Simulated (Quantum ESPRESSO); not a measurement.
**ZnS (F-43m): zone-centre phonons**

Which modes does ZnS (F-43m) have at the zone centre?

Method: DFT LDA, scalar-relativistic, plane waves, PseudoDojo norm-conserving pseudopotentials, in Quantum ESPRESSO 7.5.

The database entry behind the starting cell differs from later determinations by our own check (about 0.1 % short), so it need not match the best structure at ambient conditions.

**1. Starting point**

It takes space group F-43m (No. 216, cubic). Conventional cell: a = 5.404 Å, b = 5.404 Å, c = 5.404 Å, α = 90.00°, β = 90.00°, γ = 90.00°. Nearest to Zn lie 4 S at 2.34 Å. S has 4 Zn at 2.34 Å nearest. Farther neighbours and most contacts between anions are not listed.

**2. A first look**

Before anything dear is run, a loose run with smearing shows whether this is a metal and how far the cell is from rest.

Contents of probe.in:

```
&CONTROL
  calculation = 'scf'
  prefix      = 'x'
  outdir      = './tmp'
  pseudo_dir  = './pseudo'
  tprnfor     = .true.
  tstress     = .true.
  verbosity   = 'high'
/
&SYSTEM
  ibrav       = 0
  nat         = 2
  ntyp        = 2
  ecutwfc     = 92.0
  occupations = 'smearing'
  smearing    = 'gaussian'
  degauss     = 0.01
/
&ELECTRONS
  conv_thr         = 1.0d-07
  mixing_beta      = 0.7
  electron_maxstep = 100
/
ATOMIC_SPECIES
 Zn     65.3800  Zn.upf
 S      32.0600  S.upf
CELL_PARAMETERS angstrom
    -2.702000000    0.000000000    2.702000000
     0.000000000    2.702000000    2.702000000
    -2.702000000    2.702000000    0.000000000
ATOMIC_POSITIONS crystal
 Zn     0.250000000   0.250000000   0.250000000
 S      0.000000000   0.000000000   0.000000000
K_POINTS automatic
 6 6 6 0 0 0
```

Started as:

```
$ OMP_NUM_THREADS=1 mpirun -n 4 pw.x -nk 4 -in probe.in > probe.out
```

The log of the run:

```text
[banners, grids, parts of the stress and lines that vanish by symmetry left out]
Program PWSCF v.7.5
     Message from routine setup:
     using ibrav=0 with symmetry is DISCOURAGED, use correct ibrav instead
[...]
kinetic-energy cutoff     =      92.0000  Ry
     charge density cutoff     =     368.0000  Ry
     scf convergence threshold =      1.0E-07
[...]
Exchange-correlation= SLA  PW   NOGX NOGC
                           (   1   4   0   0   0   0   0)
[...]
24 Sym. Ops. (no inversion) found
[...]
(     0          1          0      )
                  (     0          0          1      )
[...]
(  0.0000000  1.0000000  0.0000000 )
                  ( -0.0000000 -0.0000000  1.0000000 )
[...]
(     1          0         -1      )
                  (     0          0         -1      )
[...]
(  0.0000000  1.0000000  0.0000000 )
[...]
(    -1          0          1      )
                  (    -1          0          0      )
[...]
( -0.0000000 -0.0000000  1.0000000 )
                  (  0.0000000 -1.0000000 -0.0000000 )
[...]
number of k points=    16  Gaussian smearing, width (Ry)=  0.0100
[...]
End of self-consistent calculation
[...]
the Fermi energy is     8.2189 ev
!    total energy              =    -440.07798021 Ry
[...]
convergence has been achieved in   7 iterations
[...]
atom    1 type  1   force =    -0.00000000    0.00000000   -0.00000000
     atom    2 type  2   force =     0.00000000    0.00000000    0.00000000
[...]
Total force =     0.000000     Total SCF correction =     0.000000
[...]
total   stress  (Ry/bohr**3)                   (kbar)     P=      -43.89
[...]
XML data file, charge density, pseudopotentials, collected wavefunctions

   JOB DONE.
```

Elapsed: 5 s, on 4 MPI ranks of Arm Neoverse V1, shared host; 19 s of CPU time.

Read from the output:

```yaml
volume_per_atom: 19.73 Å³
pressure: -4.389 GPa
gap_on_the_k_mesh: 1.857 eV
```

A gap of 1.9 eV opens on this mesh, so the crystal is taken as an insulator; the start stands at -4.4 GPa.

**3. Relaxation**

The relaxation runs at a cutoff a fifth above that of the response, since stress converges more slowly with the basis than frequencies do. Forces and stress are brought to rest with tight thresholds.

Contents of relax.in:

```
&CONTROL
  calculation   = 'vc-relax'
  prefix        = 'x'
  outdir        = './tmp'
  pseudo_dir    = './pseudo'
  tprnfor       = .true.
  tstress       = .true.
  forc_conv_thr = 2.0d-05
  etot_conv_thr = 1.0d-07
  nstep         = 40
/
&SYSTEM
  ibrav       = 0
  nat         = 2
  ntyp        = 2
  ecutwfc     = 110
  occupations = 'fixed'
  nbnd        = 15
/
&ELECTRONS
  conv_thr         = 1.0d-11
  mixing_beta      = 0.7
  electron_maxstep = 100
/
&IONS
/
&CELL
  press_conv_thr = 0.2
/
ATOMIC_SPECIES
 Zn     65.3800  Zn.upf
 S      32.0600  S.upf
CELL_PARAMETERS angstrom
    -2.702000000    0.000000000    2.702000000
     0.000000000    2.702000000    2.702000000
    -2.702000000    2.702000000    0.000000000
ATOMIC_POSITIONS crystal
 Zn     0.250000000   0.250000000   0.250000000
 S      0.000000000   0.000000000   0.000000000
K_POINTS automatic
 8 8 8 0 0 0
```

Started as:

```
$ OMP_NUM_THREADS=1 mpirun -n 4 pw.x -nk 4 -in relax.in > relax.out
```

The log of the run:

```text
[banners, grids, parts of the stress and lines that vanish by symmetry left out]
[banner, memory and clock lines left out]
Program PWSCF v.7.5

[...]
kinetic-energy cutoff     =     110.0000  Ry
     charge density cutoff     =     440.0000  Ry
     scf convergence threshold =      1.0E-11
[...]
energy convergence thresh.=      1.0E-07
     force convergence thresh. =      2.0E-05
     press convergence thresh. =      2.0E-01
     Exchange-correlation= SLA  PW   NOGX NOGC
                           (   1   4   0   0   0   0   0)
[...]
24 Sym. Ops. (no inversion) found
[...]
number of k points=    29
[...]
End of self-consistent calculation
[...]
highest occupied, lowest unoccupied level (ev):     7.0312    8.8894
!    total energy              =    -440.07824542 Ry
[...]
convergence has been achieved in   9 iterations
[...]
atom    1 type  1   force =    -0.00000000   -0.00000000    0.00000000
     atom    2 type  2   force =     0.00000000    0.00000000   -0.00000000
     Total force =     0.000000     Total SCF correction =     0.000000
[...]
total   stress  (Ry/bohr**3)                   (kbar)     P=      -44.48
[...]
number of bfgs steps    =   0
[...]
CELL_PARAMETERS (angstrom)
[...]
ATOMIC_POSITIONS (crystal)
Zn               0.2500000000        0.2500000000        0.2500000000
S               -0.0000000000       -0.0000000000        0.0000000000
[...]
New effective cutoffs (rho, wfc):  445.84  111.68
[...]
End of self-consistent calculation
[...]
highest occupied, lowest unoccupied level (ev):     7.3660    9.3241
!    total energy              =    -440.07974799 Ry
[...]
convergence has been achieved in   8 iterations
[...]
atom    1 type  1   force =    -0.00000000    0.00000000   -0.00000000
     atom    2 type  2   force =    -0.00000000    0.00000000    0.00000000
     Total force =     0.000000     Total SCF correction =     0.000000
[...]
total   stress  (Ry/bohr**3)                   (kbar)     P=      -28.94
[...]
number of bfgs steps    =   1
[...]
CELL_PARAMETERS (angstrom)
[...]
ATOMIC_POSITIONS (crystal)
Zn               0.2500000000        0.2500000000        0.2500000000
S               -0.0000000000        0.0000000000        0.0000000000
[...]
New effective cutoffs (rho, wfc):  456.21  114.27
[...]
End of self-consistent calculation
[...]
highest occupied, lowest unoccupied level (ev):     7.8897   10.0015
!    total energy              =    -440.08070374 Ry
[...]
convergence has been achieved in   9 iterations
[...]
atom    1 type  1   force =     0.00000000    0.00000000   -0.00000000
     atom    2 type  2   force =    -0.00000000    0.00000000    0.00000000
     Total force =     0.000000     Total SCF correction =     0.000000
[...]
total   stress  (Ry/bohr**3)                   (kbar)     P=       -2.08
[...]
number of bfgs steps    =   2
[...]
CELL_PARAMETERS (angstrom)
[...]
ATOMIC_POSITIONS (crystal)
[...]
New effective cutoffs (rho, wfc):  457.01  114.47
[...]
End of self-consistent calculation
[...]
highest occupied, lowest unoccupied level (ev):     7.9304   10.0541
!    total energy              =    -440.08070811 Ry
[...]
convergence has been achieved in   8 iterations
[...]
atom    1 type  1   force =     0.00000000    0.00000000   -0.00000000
     atom    2 type  2   force =    -0.00000000    0.00000000   -0.00000000
     Total force =     0.000000     Total SCF correction =     0.000000
[...]
total   stress  (Ry/bohr**3)                   (kbar)     P=        0.14
[...]
number of bfgs steps    =   3
[...]
CELL_PARAMETERS (angstrom)
[...]
ATOMIC_POSITIONS (crystal)
[...]
New effective cutoffs (rho, wfc):  456.96  114.46
[...]
End of self-consistent calculation
[...]
highest occupied, lowest unoccupied level (ev):     7.9278   10.0508
!    total energy              =    -440.08070813 Ry
[...]
convergence has been achieved in   5 iterations
[...]
atom    1 type  1   force =     0.00000000    0.00000000    0.00000000
     atom    2 type  2   force =     0.00000000    0.00000000    0.00000000
     Total force =     0.000000     Total SCF correction =     0.000000
[...]
total   stress  (Ry/bohr**3)                   (kbar)     P=       -0.00
[...]
bfgs converged in   5 scf cycles and   4 bfgs steps
[...]
End of BFGS Geometry Optimization
     Final enthalpy           =    -440.0807081304 Ry
     File ./tmp/x.bfgs deleted, as requested
[...]
CELL_PARAMETERS (angstrom)
[...]
ATOMIC_POSITIONS (crystal)
Zn               0.2500000000        0.2500000000        0.2500000000
S               -0.0000000000        0.0000000000        0.0000000000
[...]
Final scf calculation at the relaxed structure.
[...]
kinetic-energy cutoff     =     110.0000  Ry
     charge density cutoff     =     440.0000  Ry
     scf convergence threshold =      1.0E-13
[...]
press convergence thresh. =      2.0E-01
     Exchange-correlation= SLA  PW   NOGX NOGC
                           (   1   4   0   0   0   0   0)
[...]
24 Sym. Ops. (no inversion) found
[...]
number of k points=    29
[...]
End of self-consistent calculation
[...]
highest occupied, lowest unoccupied level (ev):     7.9278   10.0508
!    total energy              =    -440.08070450 Ry
[...]
convergence has been achieved in  12 iterations
[...]
atom    1 type  1   force =     0.00000000    0.00000000    0.00000000
     atom    2 type  2   force =    -0.00000000   -0.00000000   -0.00000000
     Total force =     0.000000     Total SCF correction =     0.000000
[...]
total   stress  (Ry/bohr**3)                   (kbar)     P=       -0.00
[...]
XML data file, charge density, pseudopotentials, collected wavefunctions
```

Run time: 64 s. Hardware: 4 MPI ranks.

The steps of the relaxation:

```
step  energy less that of the first step (eV)  largest force (eV/Å)  pressure (GPa)  volume (Å³)
   1                                   0.0000                0.0000           -4.45        39.45
   2                                  -0.0204                0.0000           -2.89        38.57
   3                                  -0.0334                0.0000           -0.21        37.26
   4                                  -0.0335                0.0000            0.01        37.16
   5                                  -0.0335                0.0000            0.00        37.17
   6                                  -0.0335                0.0000            0.00        37.17
```

```
conventional cell, symmetrised  before  after  change
                         a (Å)   5.404  5.298  -2.0 %
                         b (Å)   5.404  5.298  -2.0 %
                         c (Å)   5.404  5.298  -2.0 %
              volume (Å³/atom)   19.73  18.58  -5.8 %
```

Final coordinates:

```cif
data_structure
_symmetry_space_group_name_H-M 'P 1'
_symmetry_Int_Tables_number 1
_cell_length_a 3.7459
_cell_length_b 3.7459
_cell_length_c 3.7459
_cell_angle_alpha 60.000
_cell_angle_beta 60.000
_cell_angle_gamma 60.000
_cell_volume 37.17
loop_
_atom_site_label
_atom_site_type_symbol
_atom_site_fract_x
_atom_site_fract_y
_atom_site_fract_z
_atom_site_occupancy
Zn1 Zn 0.25000 0.25000 0.25000 1
S2 S 0.00000 0.00000 0.00000 1
```

The last row of the table of steps is pw.x's closing run on a basis chosen anew for the final cell, so its energy can jump.

Numbers from this step:

```yaml
volume_per_atom: 18.58 Å³
pressure: 0 GPa
gap_on_the_k_mesh: 2.123 eV
```

The volume changes by -5.8 % from the cell with which this run began.

**4. Self-consistent run for the response**

The response is built on this ground state, so it is converged far tighter than an energy would need. With a gap, occupations are fixed, which also allows the response to an electric field.

Contents of scf.in:

```
&CONTROL
  calculation = 'scf'
  prefix      = 'x'
  outdir      = './tmp'
  pseudo_dir  = './pseudo'
  tprnfor     = .true.
  tstress     = .true.
/
&SYSTEM
  ibrav       = 0
  nat         = 2
  ntyp        = 2
  ecutwfc     = 92.0
  occupations = 'fixed'
  nbnd        = 15
/
&ELECTRONS
  conv_thr         = 1.0d-12
  mixing_beta      = 0.7
  electron_maxstep = 100
/
ATOMIC_SPECIES
 Zn     65.3800  Zn.upf
 S      32.0600  S.upf
CELL_PARAMETERS angstrom
    -2.648758154    0.000000000    2.648758154
     0.000000000    2.648758154    2.648758154
    -2.648758154    2.648758154    0.000000000
ATOMIC_POSITIONS crystal
 Zn     0.250000000   0.250000000   0.250000000
 S      0.000000000   0.000000000   0.000000000
K_POINTS automatic
 8 8 8 0 0 0
```

Started as:

```
$ OMP_NUM_THREADS=1 mpirun -n 4 pw.x -nk 4 -in scf.in > scf.out
```

The log of the run:

```text
[banners, grids, parts of the stress and lines that vanish by symmetry left out]
[banner, memory and clock lines left out]
Program PWSCF v.7.5

[...]
kinetic-energy cutoff     =      92.0000  Ry
     charge density cutoff     =     368.0000  Ry
     scf convergence threshold =      1.0E-12
[...]
Exchange-correlation= SLA  PW   NOGX NOGC
                           (   1   4   0   0   0   0   0)
[...]
24 Sym. Ops. (no inversion) found
[...]
number of k points=    29
[...]
End of self-consistent calculation
[...]
highest occupied, lowest unoccupied level (ev):     7.9279   10.0508
!    total energy              =    -440.08069255 Ry
[...]
convergence has been achieved in  11 iterations
[...]
atom    1 type  1   force =    -0.00000000   -0.00000000    0.00000000
     atom    2 type  2   force =     0.00000000    0.00000000    0.00000000
     Total force =     0.000000     Total SCF correction =     0.000000
[...]
total   stress  (Ry/bohr**3)                   (kbar)     P=       -0.01
[...]
XML data file, charge density, pseudopotentials, collected wavefunctions
```

Elapsed: 10 s, on 4 MPI ranks.

Numbers from this step:

```
pressure : -0.001 GPa
```

The cell stands at -0.001 GPa, close enough for phonons.

(Part 1 of 4 ends here.)

[Host names and launcher messages were left out of these logs when they were recorded.]

[Logs are printed without paths, hosts, clocks, repeated set-up lines and the standing remarks that a program may print on its own settings, such as how far it seeks lower states.]

[Hosts, paths, dates, database ids (printed as entryN), source tags and the programs' standing remarks are cut or masked in the printed files.]
